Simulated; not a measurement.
# Strain and the gap of TlCaCl3 (cubic perovskite)

TlCaCl3 in the cubic perovskite structure, relaxed with r2SCAN. Space group Pm-3m (No. 221), cubic; conventional cell a = 5.335 Å, 30.37 Å³ an atom. Around Tl lie 12 Cl at 3.77 Å; around Ca lie 6 Cl at 2.67 Å; around Cl lie 2 Ca at 2.67 Å and 4 Tl at 3.77 Å.

The axes x, y and z are those of this cell:
```
CELL_PARAMETERS angstrom
5.33509 0.00000 0.00000
0.00000 5.33509 0.00000
0.00000 0.00000 5.33509
ATOMIC_POSITIONS crystal
Tl 0.00000 0.00000 0.00000
Ca 0.50000 0.50000 0.50000
Cl 0.50000 0.50000 0.00000
Cl 0.50000 0.00000 0.50000
Cl 0.00000 0.50000 0.50000
```

Unstrained: PBE gives an indirect gap of 3.994 eV, from M to X; the least direct gap is 4.344 eV at X. The r2SCAN gap is indirect, 4.476 eV (M to X), below the direct gap of 4.806 eV at X. With HSE06 the valence top lies at M and the conduction bottom at X, 5.205 eV higher; the smallest vertical gap, at X, is 5.442 eV. Meshes: PBE 6×6×6, r2SCAN 6×6×6, HSE06 4×4×4. Strains are changes of length per length, and xy shears are angles. After each strain the atoms were relaxed again with r2SCAN within the symmetry that the strain leaves, so tilts or polar shifts that break it weren't tested; points keep the names that they have in the unstrained zone. Spin-unpolarised throughout. Whether this structure exists isn't addressed.

Changes of the least gap in eV (an overlap counts as a negative gap):

| strain | volume change (%) | space group | PBE | r2SCAN | HSE06 | energy rise, r2SCAN (meV/atom) |
| --- | --- | --- | --- | --- | --- | --- |
| xy shear, engineering strain (angle) +2.5 % | 0.0 | Cmmm | -0.011 | -0.012 | -0.012 | 0.5 |
| isotropic -3.0 % on every length | -8.7 | Pm-3m | +0.085 | +0.094 | +0.083 | 25.2 |
| uniaxial -5.0 % along z | -5.0 | P4/mmm | -0.088 | -0.088 | -0.101 | 19.0 |
| isotropic -4.0 % on every length | -11.5 | Pm-3m | +0.111 | +0.123 | +0.108 | 46.4 |

Xy shear, engineering strain (angle) +2.5 %. HSE06: the gap goes from 5.205 to 5.193 eV (-0.012 eV). Stress change with r2SCAN, compression positive: xx 0.00, yy 0.00, zz 0.00, xy -0.21 GPa.

Isotropic -3.0 % on every length. HSE06: the gap goes from 5.205 to 5.288 eV (+0.083 eV). Stress change with r2SCAN, compression positive: xx +3.28, yy +3.28, zz +3.28 GPa. For HSE06, dE_g/d ln V = -0.9 eV over this step.

Uniaxial -5.0 % along z, other directions held. HSE06: the gap goes from 5.205 to 5.104 eV (-0.101 eV); the M points, equivalent before, split by 92 meV, and the valence top lies at those like (0, 1/2, 1/2); the X points, equivalent before, split by 168 meV, and the conduction bottom lies at those like (0, 0, 1/2). Stress change with r2SCAN, compression positive: xx +0.61, yy +0.61, zz +4.38 GPa.

Isotropic -4.0 % on every length. HSE06: the gap goes from 5.205 to 5.313 eV (+0.108 eV). Stress change with r2SCAN, compression positive: xx +4.72, yy +4.72, zz +4.72 GPa. For HSE06, dE_g/d ln V = -0.9 eV over this step.

Spin-orbit coupling is left out; in compounds of Pb, Bi, Tl or Hg it can lower a gap by up to about 1 eV, split its edges or invert the bands.

The meshes of the hybrids are coarse, so their gaps aren't converged to the digits shown.

Wall times with 5 atoms in the input: PBE single point (5 runs), 2.2 to 4.8 s each; r2SCAN single point (5 runs), 5.2 to 10 s each; HSE06 single point (5 runs), 86 s to 1.9 min each. They ran on 4 threads of Intel Xeon Platinum 8488C (Sapphire Rapids). Launch command: `dft run input.yaml --threads 4 --pin off --max-ram 4608MiB --backend cpu --events-out ev --progress --plain --runs-dir out`. Each time covers all that its run computed. The hosts were shared, and the program was a development build.
